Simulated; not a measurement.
# AgI (rocksalt type): maximally localised Wannier functions

Aim: build maximally localised Wannier functions for AgI (rocksalt type) from several sets of trial orbitals, and check spreads and centres, and how well the models interpolate the bands. The runs, in order: PBE, anion s p, 6×6×6; PBE, anion s p, 4×4×4; PBE, anion p, 6×6×6; PBE, all s p, disentangled, 6×6×6; PBE, metal d and anion p, 6×6×6; PBE, metal d, 6×6×6; r2SCAN, anion s p, 6×6×6; r2SCAN, metal d and anion p, 6×6×6; HSE06, anion s p, 6×6×6 (level, trial orbitals, Wannier mesh).

Method: plane waves, PAW.

3 further runs of the same task are left out: 3 that didn't finish. Runs told in other sessions of the task aren't counted.

## Step 1: The structure to begin with

Symmetry: Fm-3m, No. 225, cubic system. The conventional cell has a = 6.125 Å, b = 6.125 Å, c = 6.125 Å, α = 90.00°, β = 90.00°, γ = 90.00°. Ag (site symmetry m-3m) is surrounded by 6 I at 3.06 Å. I (site symmetry m-3m) has 6 Ag at 3.06 Å in its first shell of neighbours.

As a file:

```
CELL_PARAMETERS angstrom
0.00000 3.06255 3.06255
3.06255 0.00000 3.06255
3.06255 3.06255 0.00000
ATOMIC_POSITIONS crystal
Ag 0.00000 0.00000 0.00000
I 0.50000 0.50000 0.50000
```

Cell and atoms come from an earlier r2SCAN relaxation. No run includes spin-orbit coupling, which matters for I.

## Step 2: PBE, anion s p, 6×6×6

input.yaml reads:

```yaml
crystal:
  lattice:
    - [0.0, 3.0625534907, 3.0625534907]
    - [3.0625534907, 0.0, 3.0625534907]
    - [3.0625534907, 3.0625534907, 0.0]
  atoms:
    - { symbol: Ag, position: [0.0, 0.0, 0.0] }
    - { symbol: I, position: [0.5, 0.5, 0.5] }
kpoints:
  mp_grid: { grid: [6, 6, 6] }
  band_path:
    path:
      - [[0.0, 0.0, 0.0], [0.5, -5.411454912237e-17, 0.5], [0.625, 0.25, 0.625]]
      - [[0.375, 0.375, 0.75], [0.0, 0.0, 0.0], [0.5, 0.5, 0.5], [0.5, 0.25, 0.75], [0.5, -5.411454912237e-17, 0.5]]
    npoints: 10
hamiltonian:
  xc: pbe
scf:
  occupations: { method: fixed }
  n_extra_bands: 6
output:
  forces: false
  stress: false
  eigenvalues: true
  wannier:
    kmesh: [6, 6, 6]
    projections: [{ species: I, l: s, shell: 5 }, { species: I, l: p, shell: 5 }]
    minimise: true
    write_hr: true
    conv_tol: 1.0e-08
    max_iter: 3000
```

Started as:

```console
$ dft run input.yaml --threads 4 --pin off --max-ram 3686MiB --backend cpu --events-out ev --progress --plain --runs-dir out
```

The program printed, cut to the lines that bear on the results:

```text
Warning: RAYON_NUM_THREADS=4 ignored (pool sized by the plan → 4); use --threads N
scf.n_extra_bands = 6 over 18 filled bands (N_el = 36.0): the run solves 24 bands
[...]
Pseudopotentials: kind: paw
Pseudopotential: Ag, paw, valence charge 19, recommended cutoff 420 eV (normal), Ag.paw
Pseudopotential: I, paw, valence charge 17, recommended cutoff 420 eV (normal), I.paw
Functional definition: PBE
[...]
Crystal: 2 atoms, lattice volume = 57.449 Å³
Basis set: ecut = 420 eV, 1139 PW (Γ)
Bands: 24, of which v1, the nominal top of the filled ones, is band 18 counted from 1 (17 counted from 0)
Symmetry: 48 space group operations
Space group: Fm-3m (ITA 225), of the structure as read, at distance tolerance 3.9e-5 Å
k-points: 16 of 216
[...]
NSCF: frozen V_eff on 62 k-points
NSCF: frozen V_eff on 19 k-points
the Wannier pass solved 19 of the 216 points of its mesh, and has the states at the others by symmetry: states obtained by the crystal's operations at points that were solved too leave a residual of 3.68e-13 eV (read by the count's bands and the next), within 4.17e-6 eV
SCF converged after 6 iterations
Free energy (F): -15103.814847 eV
[...]
E sigma→0 (E₀):  -15103.814847 eV
Fermi energy:    9.178660 eV
[...]
--- Band table (eV; the first three rows and the last of 16) ---
[... band rows left out ...]
[...]
Wannier search: line search 1 of at most 3000: gauge-dependent spread (as the search counts it) 2.4253825 Å², largest recent change 8.6e-2 Å² and fall left 2.2e-4 Å² against conv_tol 1.0e-8 Å², 0 stops escaped
WARN: <dir> 76 periodic images of 76 elements of H(R) lie 4.88e-4 to 1.95e-3 Å beyond their element's nearest image, near the 9.77e-4 Å window within which an element is shared among its images; whether they share it moves the interpolated H(k) by 1.3e-2 eV (Frobenius norm, root mean [...]
```

Wall time 1.5 s (4 threads of Arm Neoverse V1, shared host); peak memory 0.41 GiB.

wannier.win names the bands that the functions span: 10, combinations of 11-18 (counted from 1; 18 are filled). Combinations are drawn from entangled bands, so such a model needn't follow any one band.

The head of wannier.spreads.toml:

```toml
omega_i_ang2 = 15.362181761124845
omega_d_ang2 = 0.005662436471407047
omega_od_ang2 = 1.6289331764510966
omega_total_ang2 = 16.996777374047348
least_projectability = 0.7510060061606901
b_vectors_match_mmn = true
n_iter = 46
converged = true
rejected_fitted_steps = 0
```

The functions (centres in Å, on-site energies from the top of the filled bands):

```csv
n,x,y,z,spread (Å²),on-site (eV),nearest atoms,distance (Å)
1,2.755,2.754,2.754,4.232,-4.832,I2,0.53
2,2.960,2.960,3.567,4.255,-4.781,I2,0.52
3,3.567,2.961,2.961,4.255,-4.781,I2,0.52
4,2.960,3.567,2.960,4.255,-4.781,I2,0.52
```

The largest hoppings ⟨m, 0|H|n, R⟩, one of each Hermitian pair (signs follow the phases of the functions):

```csv
m,n,R,distance (Å),t (eV)
1,2,0 0 0,0.86,-2.537
1,4,0 0 0,0.86,-2.537
1,3,0 0 0,0.86,-2.537
2,4,0 0 0,0.86,-2.510
2,3,0 0 0,0.86,-2.509
3,4,0 0 0,0.86,-2.509
2,3,1 0 -1,3.47,-0.483
4,3,1 -1 0,3.47,-0.483
```

Interpolated bands at the corners of the path, eV from the top of the filled bands:

```csv
point,e1,e2,e3,e4
Γ,-12.91,-1.33,-1.33,-1.33
X,-12.27,-3.97,-2.41,-2.41
U,-12.25,-3.81,-3.45,-1.33
K,-12.25,-3.82,-3.45,-1.33
Γ,-12.91,-1.33,-1.33,-1.33
L,-12.32,-4.94,-0.06,-0.06
W,-12.23,-3.18,-3.16,-2.61
X,-12.27,-3.97,-2.41,-2.41
```

Along the path each interpolated band stays within 0.00, 0.51, 0.45, 0.28 eV of the nearest computed level, from the lowest band up.

## Step 3: PBE, anion s p, 4×4×4

Edit input.yaml of step 2 so:

```diff
@@ -25,3 +25,3 @@
   wannier:
-    kmesh: [6, 6, 6]
+    kmesh: [4, 4, 4]
     projections: [{ species: I, l: s, shell: 5 }, { species: I, l: p, shell: 5 }]
```

Started as:

```console
$ dft run input.yaml --threads 4 --pin off --max-ram 3686MiB --backend cpu --events-out ev --progress --plain --runs-dir out
```

The program printed, cut to the lines that bear on the results:

```text
Warning: RAYON_NUM_THREADS=4 ignored (pool sized by the plan → 4); use --threads N
scf.n_extra_bands = 6 over 18 filled bands (N_el = 36.0): the run solves 24 bands
[...]
[... 4 set-up lines as earlier in the session ...]
[...]
Crystal: 2 atoms, lattice volume = 57.449 Å³
[...]
SCF converged after 6 iterations
Free energy (F): -15103.814847 eV
[...]
E sigma→0 (E₀):  -15103.814847 eV
Fermi energy:    9.178660 eV
[...]
--- Band table (eV; the first three rows and the last of 16) ---
[... band rows left out ...]
[...]
Wannier search: line search 1 of at most 3000: gauge-dependent spread (as the search counts it) 2.2160923 Å², largest recent change 1.4e-2 Å² and fall left 7.2e-5 Å² against conv_tol 1.0e-8 Å², 0 stops escaped
```

Run time: 1.2 s. Hardware: 4 threads of Arm Neoverse V1, shared host; peak memory 0.37 GiB.

wannier.win names the bands that the functions span: 10, combinations of 11-18 (counted from 1; 18 are filled). Combinations are drawn from entangled bands, so such a model needn't follow any one band.

The head of wannier.spreads.toml:

```toml
omega_i_ang2 = 11.282490169695123
omega_d_ang2 = 0.007352049486856178
omega_od_ang2 = 1.4117040390067421
omega_total_ang2 = 12.70154625818872
least_projectability = 0.7893303713249917
b_vectors_match_mmn = true
n_iter = 36
converged = true
rejected_fitted_steps = 0
```

The functions (centres in Å, on-site energies from the top of the filled bands):

```csv
n,x,y,z,spread (Å²),on-site (eV),nearest atoms,distance (Å)
1,2.741,3.384,3.384,3.175,-4.788,I2,0.56
2,3.384,3.384,2.741,3.175,-4.788,I2,0.56
3,2.741,2.741,2.741,3.175,-4.788,I2,0.56
4,3.384,2.741,3.384,3.175,-4.788,I2,0.56
```

Along the path each interpolated band stays within 0.01, 0.54, 0.43, 0.29 eV of the nearest computed level, from the lowest band up.

## Step 4: PBE, anion p, 6×6×6

Edit input.yaml of step 3 so:

```diff
@@ -25,4 +25,4 @@
   wannier:
-    kmesh: [4, 4, 4]
-    projections: [{ species: I, l: s, shell: 5 }, { species: I, l: p, shell: 5 }]
+    kmesh: [6, 6, 6]
+    projections: [{ species: I, l: p, shell: 5 }]
     minimise: true
```

Started as:

```console
$ dft run input.yaml --threads 4 --pin off --max-ram 3686MiB --backend cpu --events-out ev --progress --plain --runs-dir out
```

The program printed:

```text
Warning: RAYON_NUM_THREADS=4 ignored (pool sized by the plan → 4); use --threads N
scf.n_extra_bands = 6 over 18 filled bands (N_el = 36.0): the run solves 24 bands
Engine: dft, aarch64-unknown-linux-gnu
[... 4 set-up lines as earlier in the session ...]
  parameter kappa = 0.804
  parameter beta = 0.06672455060314922
  exchange = pbe_x(kappa = kappa, mu = beta*pi^2/3)
  correlation = pbe_c(beta = beta)
Crystal: 2 atoms, lattice volume = 57.449 Å³
Basis set: ecut = 420 eV, 1139 PW (Γ)
Bands: 24, of which v1, the nominal top of the filled ones, is band 18 counted from 1 (17 counted from 0)
[... 2 set-up lines as earlier in the session ...]
k-points: 16 of 216
Non-local potential: Ag, projectors of the file, l = 0: 3, l = 1: 2, l = 2: 2, l = 3: 1
Non-local potential: I, projectors of the file, l = 0: 2, l = 1: 2, l = 2: 2, l = 3: 2
PAW form: soft (Blöchl's): semilocal exchange-correlation on the pseudo side does not see the compensation charge
PAW one-centre angular grid: Ag, 590 points (default); XC on 64 Gauss nodes
PAW one-centre angular grid: I, 590 points (default); XC on 64 Gauss nodes
Initial density: superposition of atomic densities (neutral atoms: chi_scale 0, normalization atom), corrected by the library's trained network
Initial wavefunctions: pseudopotential atomic-orbital guess
Functional: x = pbe(κ = 0.804, μ = 0.2195149727645171), c = pbe(β = 0.06672455060314922)
SCF iter   1: F=—  HF=-15103.815238 eV  |F-HF|=—  |Δ(HF+E_count)|=         —  Δρ=7.18e-4  dr2=4.89e-4  ethr=1.77e-3  ⟨swp⟩=4.9  Hψ=1466  notcnv=0  defer=59
preconditioner: auto → none  [insulator: Δε(μ)=0.666 eV  Ē_g=11.140 eV  n_scr=14 (ndim 8)  ℏωp=20.8 eV  f_vac=0.051  ε∞_Penn≈4.5]
SCF iter   2: F=—  HF=-15103.814806 eV  |F-HF|=—  |Δ(HF+E_count)|=   4.33e-4  Δρ=3.25e-4  dr2=5.02e-5  ethr=1.36e-6  ⟨swp⟩=3.1  Hψ=857  notcnv=0  defer=61
SCF iter   3: F=—  HF=-15103.814835 eV  |F-HF|=—  |Δ(HF+E_count)|=   2.91e-5  Δρ=1.86e-4  dr2=1.50e-5  ethr=1.39e-7  ⟨swp⟩=2.0  Hψ=647  notcnv=0  defer=61
SCF iter   4: F=—  HF=-15103.814840 eV  |F-HF|=—  |Δ(HF+E_count)|=   5.40e-6  Δρ=6.70e-5  dr2=1.09e-6  ethr=4.16e-8  ⟨swp⟩=2.1  Hψ=498  notcnv=0  defer=61
iter 5 did not close the SCF: its close was put off for the readings that it lacked (scf_convergence_deferred on its scf_iter line)
SCF iter   5: F=-15103.814847 eV  HF=-15103.814847 eV  |F-HF|=6.94e-8  |Δ(HF+E_count)|=   6.53e-6  Δρ=6.58e-6  dr2=1.60e-8  ethr=3.04e-9  ⟨swp⟩=2.0  Hψ=503  notcnv=0  defer=61
SCF iter   6: F=-15103.814847 eV  HF=-15103.814847 eV  |F-HF|=1.32e-9  |Δ(HF+E_count)|=   8.16e-8  Δρ=1.23e-6  dr2=3.73e-10  ethr=4.45e-11  ⟨swp⟩=7.6  Hψ=2008  notcnv=0
SCF 1 converged in 6 iterations: F = -15103.814847 eV  dr2 = 3.73e-10
NSCF: frozen V_eff on 62 k-points
NSCF: frozen V_eff on 19 k-points
the Wannier pass solved 19 of the 216 points of its mesh, and has the states at the others by symmetry: states obtained by the crystal's operations at points that were solved too leave a residual of 3.68e-13 eV (read by the count's bands and the next), within 4.17e-6 eV
SCF converged after 6 iterations
Free energy (F): -15103.814847 eV
Harris-Foulkes:  -15103.814847 eV  (|F-HF|=1.32e-9)
Internal energy: -15103.814847 eV  (E = F + TS)
E sigma→0 (E₀):  -15103.814847 eV
Fermi energy:    9.178660 eV
--- Per-component energies (eV) ---
  E_band       = -692.617870
  E_kinetic    = 716.720769
  E_local      = -4691.731972  (includes V_loc(G=0)·N_el)
  E_nonlocal   = -7.774247
  E_hartree    = 2241.849576
  E_xc         = -311.329308
  E_vxc        = -361.304599  (∫ρ·V_xc dr)
  E_paw        = -8721.002488  (= ΣΔE_a)
  E_vpaw       = -832.228144  (= ΣTr[D̂ρ^β])
  E_aug_tail   = 0.000377  (compensation charges beyond the density's cutoff)
  E_ewald      = -4330.547553
  E_smearing   = -0.000000  (= −TS)
  E_closure    = 0.000000  (closes the sum)
  Σ components = -15103.814847   (vs F -15103.814847, Δ=0.00e0)
--- Band table (eV; the first three rows and the last of 16) ---
  k-point 0: bands = ["-81.3613", "-44.8821", "-44.8821", "-44.8821", "-35.5577", "-35.5577", "-35.5568", "-35.5568", "-35.5568", "-3.7294", "5.9823", "5.9823", "6.0279", "6.0279", "6.0279", "7.8486", "7.8486", "7.8486", "10.1848", "17.3773", "17.3773", "17.3773", "18.4331", "18.5835"]
  k-point 1: bands = ["-81.3613", "-44.8822", "-44.8821", "-44.8821", "-35.5577", "-35.5577", "-35.5568", "-35.5568", "-35.5568", "-3.5986", "5.6898", "5.6898", "5.7766", "6.0749", "6.0749", "6.8913", "8.2403", "8.2403", "11.4871", "15.8658", "16.6309", "16.6309", "18.1985", "18.1985"]
  k-point 2: bands = ["-81.3613", "-44.8825", "-44.8822", "-44.8822", "-35.5576", "-35.5576", "-35.5567", "-35.5566", "-35.5566", "-3.3088", "4.7182", "5.2729", "5.2729", "6.1807", "6.1807", "6.5608", "8.8787", "8.8787", "12.5875", "15.0422", "15.1517", "15.1517", "18.4909", "19.3679"]
  k-point 15: bands = ["-81.3613", "-44.8825", "-44.8824", "-44.8823", "-35.5578", "-35.5574", "-35.5568", "-35.5564", "-35.5563", "-3.0631", "5.2923", "5.3056", "5.6030", "6.3171", "6.3960", "6.4866", "6.7308", "7.2015", "11.4429", "15.4200", "16.2229", "17.1622", "19.7661", "21.1157"]
Wannier search: line search 1 of at most 3000: gauge-dependent spread (as the search counts it) 0.5188721 Å², largest recent change 6.2e-2 Å² and fall left 3.9e-6 Å² against conv_tol 1.0e-8 Å², 0 stops escaped
```

Run time: 1.4 s. Hardware: 4 threads of Arm Neoverse V1, shared host; peak memory 0.41 GiB.

wannier.win names the bands that the functions span: combinations of 11-18 (counted from 1; 18 are filled). Combinations are drawn from entangled bands, so such a model needn't follow any one band.

The head of wannier.spreads.toml:

```toml
omega_i_ang2 = 16.20941378107836
omega_d_ang2 = 0.0000000000000000000004188189597178833
omega_od_ang2 = 0.5188680626545538
omega_total_ang2 = 16.728281843732915
least_projectability = 0.7876101538120419
b_vectors_match_mmn = true
n_iter = 7
converged = true
rejected_fitted_steps = 0
```

The functions (centres in Å, on-site energies from the top of the filled bands):

```csv
n,x,y,z,spread (Å²),on-site (eV),nearest atoms,distance (Å)
1,3.063,3.063,3.063,5.576,-2.277,I2,0.00
2,3.063,3.063,3.063,5.576,-2.277,I2,0.00
3,3.063,3.063,3.063,5.576,-2.277,I2,0.00
```

The largest hoppings ⟨m, 0|H|n, R⟩, one of each Hermitian pair (signs follow the phases of the functions):

```csv
m,n,R,distance (Å),t (eV)
2,1,0 1 0,4.33,0.449
1,2,0 1 0,4.33,0.449
1,2,1 0 -1,4.33,-0.449
2,1,1 0 -1,4.33,-0.449
3,1,1 0 0,4.33,0.449
1,3,1 0 0,4.33,0.449
3,2,0 0 1,4.33,0.449
2,3,0 0 1,4.33,0.449
```

Interpolated bands at the corners of the path, eV from the top of the filled bands:

```csv
point,e1,e2,e3
Γ,-1.33,-1.33,-1.33
X,-3.97,-2.41,-2.41
U,-3.79,-3.48,-1.33
K,-3.79,-3.48,-1.33
Γ,-1.33,-1.33,-1.33
L,-4.94,-0.06,-0.06
W,-3.21,-3.21,-2.59
X,-3.97,-2.41,-2.41
```

Along the path each interpolated band stays within 0.58, 0.43, 0.29 eV of the nearest computed level, from the lowest band up.

[end of part 1 of 3]
